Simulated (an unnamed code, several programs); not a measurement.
An ordered 4-atom cell of LiTlS2 on the wurtzite lattice (P3m1), relaxed with r2SCAN in the unnamed code (plane waves, PAW): space group P3m1 (No. 156), trigonal; a = 4.064 Å, c = 6.691 Å in the conventional setting, 23.93 Å³ an atom. Li has 4 S at 2.40–2.57 Å; Tl has 4 S at 2.41–2.63 Å; S has 1 Li at 2.57 Å and 3 Tl at 2.63 Å; S has 3 Li at 2.40 Å and 1 Tl at 2.41 Å. The cell was then scaled with its shape and fractional coordinates held, which makes it stiffer than a relaxed compression. No spin polarisation and no zero-point or thermal motion; the cell was built from a prototype and may be hypothetical.

```tsv
V (Å³/atom)	E (meV/atom)
22.496	14.47
23.932	0.00
24.650	3.05
25.368	11.54
```

Question: Pass a cubic E = c₀ + c₁u + c₂u² + c₃u³, with u = V − 24.111 Å³, through these points.

Answer: c₀ = 0.19, c₁ = +2.178, c₂ = 6.050, c₃ = -0.4784 (meV and Å³).

Question: Where is the minimum, and what bulk modulus follows?

Answer: dE/du = 0 at u = -0.176, so V₀ = 23.93 Å³. B = V₀ d²E/dV² = 23.93 × (2c₂ + 6c₃u) = 23.93 × 12.606 = 302 meV/Å³, and 1 meV/Å³ is 0.16022 GPa: 48 GPa. A third-order Birch-Murnaghan fit to all five points gives 23.93 Å³ and 48 GPa.

Question: Predict the energy and the pressure at the withheld volume, 23.214 Å³.

Answer: With u = -0.897: E ≈ 3.45 meV and P = −dE/dV ≈ +1.57 GPa. The run gives 3.41 meV and, from its stress, +1.57 GPa.

Cost: 5 of the runs behind this (r2SCAN single point; inputs of 4 atoms) took 3.6 to 4.9 s of wall time each (median 4 s), on 2 threads of Intel Xeon Platinum 8488C (Sapphire Rapids). Launch command: `dft run input.yaml --threads 2 --pin off --max-ram 2764MiB --backend cpu --events-out ev --progress --plain --runs-dir out`. The hosts were shared, and the unnamed code was a development build.
